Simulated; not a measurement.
# Energy ranking of TiSi₃N₄ structures

Theory: DFT PBE, scalar-relativistic, plane waves, PAW. All cells share a 420 eV cutoff and Γ-centred k meshes spaced at most about 0.3 Å⁻¹ (about 0.25 or finer for metals, 2π included). Spin is collinear in cells that carry moments; the others ran without spin or lost their moments.

Energies over the elements count from the elements' standard structures at the same level (N₂ as a molecule), with no fitted energy shifts.

All energies are static (0 K, no zero-point motion). The comparison covers the computed candidates alone. For metals, differences of a few meV/atom aren't resolved. Another magnetic order may lie lower.

Invented guesses were relaxed alike, and ends that match in structure, energy and magnetic state were merged. ΔE counts from the first row. Coordination counts N atoms around Si and Ti (those within 1.25 times the shortest such distance or 1.15 times the sum of covalent radii; a plus sign parts nearer from farther groups; a slash parts the counts of unlike sites). The ends were matched against large subsets of the Crystallography Open Database and the Materials Project, so a missing match doesn't prove that a structure is unreported.

| # | reached from | type and space group | atoms | Å³/atom | coordination | ΔE (meV/atom) | gap on mesh (eV) | moments | in databases |
| --- | --- | --- | --- | --- | --- | --- | --- | --- | --- |
| 1 | a relaxed cell, shaken at random and relaxed again | Pm (No. 6) | 8 | 11.0 | Ti 3+2, Si 3/4 | 0 | 0.00 | none | no match |
| 2 | Ti and Si ordered on rock salt sites | Pmmm (No. 47) | 8 | 9.1 | Ti 6, Si 4+2/6 | 652 | 0.00 | none | no match |
| 3 | Ti and Si ordered on rock salt sites | Cmmm (No. 65) | 8 | 9.0 | Ti 6, Si 6 | 660 | 0.00 | none | no match |
| 4 | Ti and Si ordered on rock salt sites | P4/mmm (No. 123) | 8 | 9.3 | Ti 6, Si 6 | 701 | 0.00 | none | no match |
| 5 | Ti and Si ordered on rock salt sites | Pm-3m (No. 221) | 8 | 9.4 | Ti 6, Si 6 | 735 | 0.00 | none | no match |
| 6 | Ti and Si ordered on rock salt sites | I4/mmm (No. 139) | 8 | 9.3 | Ti 6, Si 6 | 738 | 0.00 | parallel, 0.4 μB | no match |

The lowest: Space group Pm (No. 6), monoclinic, a = 4.709 Å, b = 2.912 Å, c = 6.541 Å, β = 100.3°. Ti has 3 N at 2.22–2.24 Å, 2 N at 2.60–2.62 Å, 2 Si at 2.63 Å and 2 Ti at 2.91 Å; Si on its first site is surrounded by 4 N at 1.70–1.79 Å; around Si on its second site lie 3 N at 1.78–1.87 Å and 2 Ti at 2.63 Å; around Si on its third site lie 4 N at 1.73–1.76 Å; N on its first site is surrounded by 3 Si at 1.73–1.74 Å; 3 more sites not described. Its energy over the elements is −0.76 eV/atom. A negative formation energy is needed for stability but isn't enough: competing phases decide. An observed structure of this formula, if there is one, may be missing.

Space group Pm (No. 6). a = 4.709 Å, b = 2.912 Å, c = 6.541 Å, α = 90.00°, β = 100.29°, γ = 90.00°
```
atom  site  symmetry       x       y       z
  Ti    1a         m  0.9338  0.0000  0.0552
  Si    1b         m  0.9762  0.5000  0.5852
  Si    1b         m  0.4606  0.5000  0.9768
  Si    1a         m  0.4376  0.0000  0.4145
   N    1b         m  0.6025  0.5000  0.5159
   N    1a         m  0.4152  0.0000  0.1480
   N    1a         m  0.0803  0.0000  0.4580
   N    1b         m  0.0940  0.5000  0.8465
```

The second: Space group Pmmm (No. 47), orthorhombic, a = 2.802 Å, b = 4.224 Å, c = 6.133 Å. Ti is surrounded by 2 N at 2.11 Å, 4 N at 2.27 Å, 2 Ti at 2.80 Å and 10 Si at 2.95–3.07 Å; around Si on a site of symmetry mm2 lie 6 N at 2.06–2.13 Å, 2 Si at 2.80 Å, 4 Ti at 2.95 Å and 6 Si at 2.97–3.10 Å; Si on a site of symmetry mmm has 4 N at 1.89 Å and 2 N at 2.11 Å; N on a site of symmetry mm2 is surrounded by 2 Si at 1.89 Å, 2 Si at 2.13 Å and 2 Ti at 2.27 Å; 2 more sites not described. Counting N atoms around Si and Ti, the first has Ti 3+2, Si 3/4 and the second has Ti 6, Si 4+2/6. Shaken at random and relaxed again, row 5 falls into row 1, 0.73 eV/atom lower, so it is a saddle point or a shallow minimum. Cells without such a test can be saddle points.

Space group Pmmm (No. 47). a = 2.802 Å, b = 4.224 Å, c = 6.133 Å, α = 90.00°, β = 90.00°, γ = 90.00°
```csv
atom,site,symmetry,x,y,z
Ti,1f,mmm,0.5000,0.5000,0.0000
Si,2q,mm2,0.0000,0.0000,0.7529
Si,1h,mmm,0.5000,0.5000,0.5000
N,2r,mm2,0.0000,0.5000,0.7080
N,1b,mmm,0.5000,0.0000,0.0000
N,1d,mmm,0.5000,0.0000,0.5000
```

Some candidate types were left out of the draw beforehand, so a known form may be missing.
